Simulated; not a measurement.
# SnO: relaxing cell and atoms, part 2 of 2

Wanted: the geometry at rest of SnO (a known structure type filled with other elements, at an estimated volume), relaxing cell and atoms, and its electronic structure there.

DFT, r2SCAN, no spin polarisation, plane waves, PAW. Relaxing cell and atoms.

## Step 3: The output, continued

Output, continued:

```text
relax step   6: F+E_penalty+E_count = -26429.38354549 eV  Δ(F+E_penalty+E_count) = -2.699e-2 eV  max|allowed force component| = 1.083e-1 eV/Å  Δτ_max = 0.0632 Å  P = -0.396 GPa  Ω = 143.748 Å³  energy of the carried Pulay correction = +3.240e-3 eV  (7 SCF iters, dr2 threshold 8.00e-7 eV, accepted)
relax step   7: F+E_penalty+E_count = -26429.38748484 eV  Δ(F+E_penalty+E_count) = -3.939e-3 eV  max|allowed force component| = 1.501e-2 eV/Å  Δτ_max = 0.0246 Å  P = +0.012 GPa  Ω = 143.071 Å³  energy of the carried Pulay correction = +3.467e-3 eV  (6 SCF iters, dr2 threshold 8.00e-7 eV, accepted)
relax step   8: F+E_penalty+E_count = -26429.38776577 eV  Δ(F+E_penalty+E_count) = -2.809e-4 eV  max|allowed force component| = 3.278e-3 eV/Å  Δτ_max = 0.0052 Å  P = +0.003 GPa  Ω = 143.073 Å³  energy of the carried Pulay correction = +3.466e-3 eV  (6 SCF iters, dr2 threshold 2.37e-8 eV, accepted)
relax step   9: F+E_penalty+E_count = -26429.38792093 eV  Δ(F+E_penalty+E_count) = -1.552e-4 eV  max|allowed force component| = 4.405e-4 eV/Å  Δτ_max = 0.0062 Å  P = -0.001 GPa  Ω = 143.061 Å³  energy of the carried Pulay correction = +3.470e-3 eV  (7 SCF iters, dr2 threshold 6.27e-9 eV, accepted)
relax step  10: F+E_penalty+E_count = -26429.38581395 eV  Δ(F+E_penalty+E_count) = +2.107e-3 eV  max|allowed force component| = 4.590e-4 eV/Å  Δτ_max = 0.0000 Å  P = +0.016 GPa  Ω = 143.061 Å³  stress off target by 5.72e-2 GPa  SCF on the basis re-selected at this cell (its energy is not comparable with the rows above)  (6 SCF iters)
relax step  11: F+E_penalty+E_count = -26429.38584122 eV  Δ(F+E_penalty+E_count) = -2.726e-5 eV  max|allowed force component| = 5.137e-4 eV/Å  Δτ_max = 0.0018 Å  P = -0.001 GPa  Ω = 143.042 Å³  energy of the carried Pulay correction = +4.171e-6 eV  (6 SCF iters, dr2 threshold 8.17e-9 eV, accepted)
Basis set: ecut = 500 eV, 3619 PW (Γ), exchange–correlation on 120×120×288 points (64 copies of the dense FFT grid, shifted against one another)
iter 1 solved again at ethr=1.40e-7 eV; its pass at ethr=3.10e-3 eV (dr2=1.12e-4 eV) is discarded
SCF iter   1: F=-26429.385835 eV  HF=-26429.385831 eV  |F-HF|=3.62e-6  |Δ(HF+E_count)|=         —  Δρ=1.77e-5  dr2=1.24e-8  dr2_τ=9.09e-9  ethr=1.40e-7  ⟨swp⟩=3.1  Hψ=7983  notcnv=0
eigensolver tolerance schedule: the retry pair's looser diagonalisation over-reported the residual by 9017.06 of it (diagonalisation noise at 0.69 of the residual, at the tolerance the schedule requests for it); recorded, not acted on — ethr = c·dr2/N_el stays at c = 1.0e-1
SCF iter   2: F=-26429.385834 eV  HF=-26429.385833 eV  |F-HF|=7.90e-7  |Δ(HF+E_count)|=   1.54e-6  Δρ=9.02e-6  dr2=5.39e-9  dr2_τ=3.50e-8  ethr=1.55e-11  ⟨swp⟩=4.1  Hψ=3404  notcnv=0
SCF iter   3: F=-26429.385834 eV  HF=-26429.385834 eV  |F-HF|=1.55e-7  |Δ(HF+E_count)|=   6.40e-7  Δρ=3.97e-6  dr2=7.34e-10  dr2_τ=6.80e-9  ethr=6.74e-12  ⟨swp⟩=2.0  Hψ=1766  notcnv=0
SCF iter   4: F=-26429.385834 eV  HF=-26429.385834 eV  |F-HF|=9.68e-10  |Δ(HF+E_count)|=   1.54e-7  Δρ=3.78e-7  dr2=6.86e-11  dr2_τ=4.83e-11  ethr=1.00e-12  ⟨swp⟩=6.8  Hψ=7324  notcnv=0
SCF 12 converged in 4 iterations: F = -26429.385834 eV  dr2 = 6.86e-11
relax step  12: F+E_penalty+E_count = -26429.38583380 eV  Δ(F+E_penalty+E_count) = +7.422e-6 eV  max|allowed force component| = 5.202e-4 eV/Å  Δτ_max = 0.0000 Å  P = -0.001 GPa  Ω = 143.042 Å³  stress off target by 4.24e-3 GPa  SCF on the basis re-selected at this cell (its energy is not comparable with the rows above)  (4 SCF iters)
basis re-selected at this cell: Δ(F+E_penalty+E_count) = +7.422e-6 eV, ΔP = +0.000 GPa vs the last step (what re-selecting the basis moved, of the pressure what is left beyond the Pulay correction that the steps carried, after the strain that the cell walked since its last selection, with what the two solves' SCF thresholds leave and, on support functions, any second-order correction that the steps lacked; it is no measure of the basis error at this ecutwfc). The dense FFT grid was sized anew with the basis: this SCF ran on 30×30×72 points, the steps before it on 30×30×75, so part of this shift can come from that change (see relax.cell in the input reference). This SCF's stress stands 4.24e-3 GPa from its target on what of the cell is left free (relax.cell.stress_tol is 5.00e-2 GPa) and its largest allowed force component is 5.20e-4 eV/Å (relax.f_tol is 3.00e-2 eV/Å): within both
SCF converged after 4 iterations
Free energy (F): -26429.385834 eV
Harris-Foulkes:  -26429.385834 eV  (|F-HF|=9.68e-10)
Internal energy: -26429.383342 eV  (E = F + TS)
E sigma→0 (E₀):  -26429.384588 eV
Entropy (-TS):   -0.002492 eV (-0.312 meV/atom)
Fermi energy:    9.997504 eV
--- Per-component energies (eV) ---
  E_band       = -448.318560
  E_kinetic    = 1452.035580
  E_local      = -5528.181746  (includes V_loc(G=0)·N_el)
  E_nonlocal   = 59.970926
  E_hartree    = 2979.461689
  E_xc         = -1793.163122
  E_vxc        = -840.007044  (∫ρ·V_xc dr)
  E_paw        = -17277.959324  (= ΣΔE_a)
  E_vpaw       = -1603.825397  (= ΣTr[D̂ρ^β])
  E_aug_tail   = 0.003929  (compensation charges beyond the density's cutoff)
  E_vtau       = 52.761470  (kinetic-family band-sum trace: ∫τ·v_τ [+ j·A + Jᵃ·Aᵃ] dr)
  E_ewald      = -6324.364789
  E_core_change = 2.813516  (= ΣΔE_core)
  E_smearing   = -0.002492  (= −TS)
  E_closure    = -0.000000  (closes the sum)
  Σ components = -26429.385834   (vs F -26429.385834, Δ=0.00e0)
--- Forces (eV/Å), atoms counted from 1 ---
  atom   1  Sn     0.00002132     0.00000906    -0.00042220
  atom   2  Sn     0.00001968     0.00000415    -0.00043720
  atom   3  Sn    -0.00001659    -0.00000753     0.00033518
  atom   4  Sn    -0.00002071     0.00000150     0.00052023
  atom   5  O      0.00000016     0.00003418     0.00003175
  atom   6  O      0.00001755     0.00001980    -0.00002591
  atom   7  O     -0.00001011    -0.00004015     0.00002762
  atom   8  O     -0.00000694    -0.00004524    -0.00002923
  max |Σ_I F_I| component: 2.42e-5 eV/Å
--- Stress (GPa, compression-positive) ---
        0.001435       0.003946      -0.000130
        0.003946      -0.001328      -0.000036
       -0.000130      -0.000036      -0.002268
  P = ⅓ Tr σ = -0.0007 GPa (-0.007 kbar)
--- Band table (eV; the first three rows and the last of 26) ---
  k-point 0: bands = ["-13.3035", "-13.2918", "-12.7827", "-12.7655", "-12.7452", "-12.7449", "-12.7449", "-12.7232", "-12.7226", "-12.7186", "-12.7170", "-12.7100", "-12.6833", "-12.6734", "-12.6672", "-12.6645", "-12.6515", "-12.6417", "-12.6251", "-12.6180", "-11.7499", "-11.7198", "-9.2192", "-9.2185", "0.2949", "1.6168", "2.8366", "3.0370", "3.0500", "3.0651", "3.1548", "5.2365", "5.6529", "5.7266", "6.0099", "6.0223", "6.0332", "7.1223", "7.1801", "9.6398", "11.9387", "12.0956", "12.3448", "13.0808", "13.7192", "14.4337", "14.4966", "14.7592"]
  k-point 1: bands = ["-13.2977", "-13.2977", "-12.7751", "-12.7751", "-12.7417", "-12.7417", "-12.7369", "-12.7368", "-12.7233", "-12.7233", "-12.7116", "-12.7115", "-12.6752", "-12.6752", "-12.6729", "-12.6729", "-12.6356", "-12.6356", "-12.6273", "-12.6273", "-11.7349", "-11.7349", "-9.2188", "-9.2188", "0.7571", "0.7572", "2.9918", "2.9918", "3.1093", "3.1094", "4.3078", "4.3078", "5.6382", "5.6382", "6.0165", "6.0165", "6.1058", "6.1058", "8.9636", "8.9636", "11.8876", "11.8876", "12.8173", "12.8174", "13.6412", "13.6413", "14.7019", "14.7019"]
  k-point 2: bands = ["-13.2607", "-13.2592", "-13.0112", "-12.9876", "-12.7454", "-12.7366", "-12.7337", "-12.7318", "-12.7254", "-12.7241", "-12.7212", "-12.7144", "-12.6730", "-12.6578", "-12.6514", "-12.6411", "-12.6401", "-12.6385", "-12.6282", "-12.6170", "-11.1340", "-11.1063", "-9.6113", "-9.6028", "0.7819", "1.5191", "2.6366", "3.1171", "3.3058", "3.4747", "3.5686", "3.6340", "5.0288", "5.0675", "5.3824", "5.3829", "5.7483", "7.3807", "7.9231", "8.6670", "11.2367", "12.7024", "13.1162", "13.5934", "13.9282", "14.6529", "15.2505", "15.4044"]
  k-point 25: bands = ["-13.2271", "-13.2271", "-13.1098", "-13.1097", "-12.7451", "-12.7451", "-12.7361", "-12.7361", "-12.7164", "-12.7164", "-12.7117", "-12.7116", "-12.6557", "-12.6557", "-12.6418", "-12.6418", "-12.6311", "-12.6311", "-12.6185", "-12.6185", "-10.6801", "-10.6801", "-9.9244", "-9.9243", "1.2873", "1.2873", "2.1579", "2.1579", "3.3381", "3.3382", "4.2915", "4.2916", "4.4825", "4.4826", "5.3708", "5.3709", "6.7394", "6.7394", "7.8624", "7.8624", "12.1960", "12.1961", "13.0623", "13.0624", "14.3985", "14.3986", "15.6505", "15.6506"]
--- Relaxed structure (10 steps of the walk, 10 accepted, 2 SCFs on fresh bases) ---
  F+E_penalty+E_count = -26429.38583380 eV   max|allowed force component| = 5.202e-4 eV/Å   (the final SCF, on the basis selected at the relaxed cell)
  cell:  # Å, volume = 143.0418 Å³
    - [2.688078054541232, 2.69063125654744, -0.0012466488578022732]
    - [2.6960967991173432, -2.6936231337151386, -0.0010126690341470436]
    - [-0.004213629246612255, -0.00045373121384240794, -9.868441695987114]
  atoms:
    - { symbol: Sn, position: [0.019896594216093036, -0.0007725556624948662, 1.0052488515056293] }
    - { symbol: Sn, position: [0.01989785719740814, 0.9992292864235608, 0.5052445588538029] }
    - { symbol: Sn, position: [0.5199029856112939, 0.4992322197870758, 0.7378019218980103] }
    - { symbol: Sn, position: [0.519901798149202, 0.4992306283382278, 0.237807141879088] }
    - { symbol: O, position: [0.5199000483175166, 0.9992314495819308, 0.6217162931328142] }
    - { symbol: O, position: [0.5198989146829669, -0.0007711769406172062, 0.12172056941828167] }
    - { symbol: O, position: [0.019900925664912583, 0.49923072258405116, 0.6213306845713492] }
    - { symbol: O, position: [1.0198998761606066, 0.49922842588826555, 0.12133497874102353] }
--- Löwdin populations: 8 sites ---
  site symbol       q [e]
     0     Sn     13.1202
     1     Sn     13.1202
     2     Sn     13.1201
     3     Sn     13.1202
     4      O      6.8071
     5      O      6.8071
     6      O      6.8071
     7      O      6.8071
  spilling = 0.003640 (of n_electrons = 80.000000)
```

It took 6 min on 2 threads of Arm Neoverse V2, shared host; peak memory 0.71 GiB.

The steps of the relaxation:

```tsv
step	energy from step 1 (eV/cell)	largest force component (eV/Å)	pressure (GPa)	volume (Å³)
1	0.0000	11.7515	13.03	153.78
2	-4.7754	8.8205	3.93	152.57
3	-8.6068	3.7229	0.40	150.15
4	-9.8821	0.9490	2.25	148.63
5	-10.1153	0.2574	0.70	141.87
6	-10.1423	0.1083	-0.40	143.75
7	-10.1462	0.0150	0.01	143.07
8	-10.1465	0.0033	0.00	143.07
9	-10.1467	0.0004	0.00	143.06
10	-10.1446	0.0005	0.02	143.06
11	-10.1446	0.0005	0.00	143.04
12	-10.1446	0.0005	0.00	143.04
```

Step 1 is the start. Steps 10, 12 repeat the geometry before on a plane-wave basis chosen anew for that cell, so the energy can jump there without any move; the table keeps such jumps.

| input's cell | before | after | change |
| --- | --- | --- | --- |
| a (Å) | 3.737 | 3.803 | +1.8 % |
| b (Å) | 3.781 | 3.811 | +0.8 % |
| c (Å) | 10.990 | 9.868 | -10.2 % |
| α (°) | 90.19 | 90.00 | -0.19° |
| β (°) | 90.47 | 90.00 | -0.47° |
| γ (°) | 98.00 | 90.00 | -8.00° |
| volume (Å³/atom) | 19.22 | 17.88 | -7.0 % |

Largest move: O6, 0.56 Å, apart from the change of the cell.

## Step 4: States by energy

States per cell by energy window, from dos.tsv and pdos.tsv (tetrahedra; eV from the Fermi level):

```tsv
from	to	total	O p	Sn s	Sn p
-4.5	-4.0	2.37	1.90	0.08	0.32
-4.0	-3.5	2.56	2.06	0.12	0.32
-3.5	-3.0	2.09	1.31	0.29	0.46
-3.0	-2.5	1.75	0.65	0.50	0.57
-2.5	-2.0	1.82	0.57	0.69	0.53
-2.0	-1.5	0.88	0.30	0.35	0.21
-1.5	-1.0	0.53	0.19	0.22	0.11
-1.0	-0.5	0.26	0.10	0.12	0.03
-0.5	0.0	0.02	0.01	0.01	0.00
0.0	0.5	0.00	0.00	0.00	0.00
0.5	1.0	0.14	0.01	0.01	0.10
1.0	1.5	0.56	0.06	0.03	0.38
1.5	2.0	1.80	0.23	0.16	1.15
2.0	2.5	2.31	0.35	0.27	1.40
```

On the mesh the valence top lies at -0.36 eV and the conduction bottom at 0.42 eV on this scale.

## Step 5: Charges

Gathered by element (positive charge: electrons given up): Löwdin charges also hold the electrons that the projection spills.

```tsv
element	atoms	Löwdin charge (e)
Sn	4	+0.88
O	4	-0.81
```

Löwdin charges rest on a small set of atomic orbitals that misses 0.4 % of the electrons, so they need not add up to the cell's charge and can differ from Bader's even in sign.

## Step 6: Real-space fields

Maps in the plane spanned by a and b at height 0.122 along c (axes of the input's cell), one cell: a runs left to right (12 points from zero), b bottom to top (12 points), 90° apart. Inside the augmentation spheres the fields are the smooth ones.

Valence density. Values in e/Å³, 12 rows by 12 columns:
```
0.18 0.17 0.17 0.29 0.88 3.02 5.50 4.49 1.61 0.47 0.20 0.17
0.20 0.19 0.15 0.19 0.41 1.00 1.66 1.37 0.64 0.26 0.16 0.17
0.44 0.39 0.25 0.16 0.20 0.33 0.45 0.40 0.25 0.16 0.19 0.32
1.61 1.33 0.63 0.26 0.16 0.17 0.21 0.19 0.16 0.19 0.41 0.97
5.42 4.43 1.59 0.47 0.20 0.17 0.19 0.18 0.17 0.29 0.87 2.98
7.50 6.46 2.39 0.60 0.23 0.19 0.20 0.20 0.19 0.35 1.19 4.56
5.50 4.49 1.61 0.47 0.20 0.17 0.19 0.18 0.17 0.29 0.88 3.02
1.66 1.37 0.64 0.26 0.16 0.17 0.20 0.19 0.16 0.19 0.41 1.00
0.45 0.40 0.25 0.16 0.19 0.32 0.44 0.39 0.25 0.16 0.19 0.33
0.20 0.19 0.16 0.19 0.40 0.98 1.61 1.33 0.63 0.26 0.16 0.17
0.18 0.17 0.17 0.29 0.87 2.98 5.43 4.43 1.58 0.47 0.20 0.17
0.20 0.19 0.19 0.35 1.19 4.56 7.50 6.45 2.39 0.60 0.23 0.18
```

ELF. Ten even steps from '0' (0.07) to '9' (0.82):
```
000399789610
100059998200
652004662004
998200100059
789610000399
259810000598
789610000399
998200100059
662004652004
100059998200
000399789610
000598259810
```

Atoms within 0.2 Å of the plane, in fractions of a and b: O at (0.52, 1.00), O at (0.02, 0.50).

Scans along the contacts give these minima of the density:

```tsv
contact	length (Å)	minimum at (fraction)	density (e/Å³)	ELF
Sn3–O7	2.222	0.50	0.467	0.20
```

## Step 7: What came out

What follows sums up all 2 parts.

| quantity | value |
| --- | --- |
| moves | 9 |
| energy gained | 1268.3 meV/atom |
| largest move | 0.56 Å (O6) |
| space group (0.01 Å), before / after | P1 / P4/nmm |
| cell | a = 3.803 Å, b = 3.811 Å, c = 9.868 Å, α = 90.00°, β = 90.00°, γ = 90.00° |
| volume | 17.88 Å³/atom (-7.0 %) |
| pressure at the end | 0.00 GPa |
| formation energy (elements from separate runs) | -1.36 eV/atom |
| gap (mesh) | 0.77 eV, indirect |
| least direct gap | 2.00 eV |

In words: The volume shrank by 7.0 %, and the largest move of an atom is 0.56 Å apart from the change of the cell; the energy fell by 1268.3 meV per atom. The shape changed more than that tells: the edges moved by +2, +1, -10 %. Within 0.01 Å the space group went from P1 to P4/nmm. The levels show a gap of 0.77 eV, with the least direct gap at 2.00 eV; within 0.7 eV of the edges the states project mainly on Sn s (45 %), O p (39 %) and Sn p (12 %) below and Sn p (70 %) above. A semilocal functional usually gives too small a gap. Against the elements' reference phases (alpha-Sn (diamond), O2 molecule; separate runs with the same functional) the formation energy is -1.36 eV per atom, so it is bound against them, though other compounds may compete.
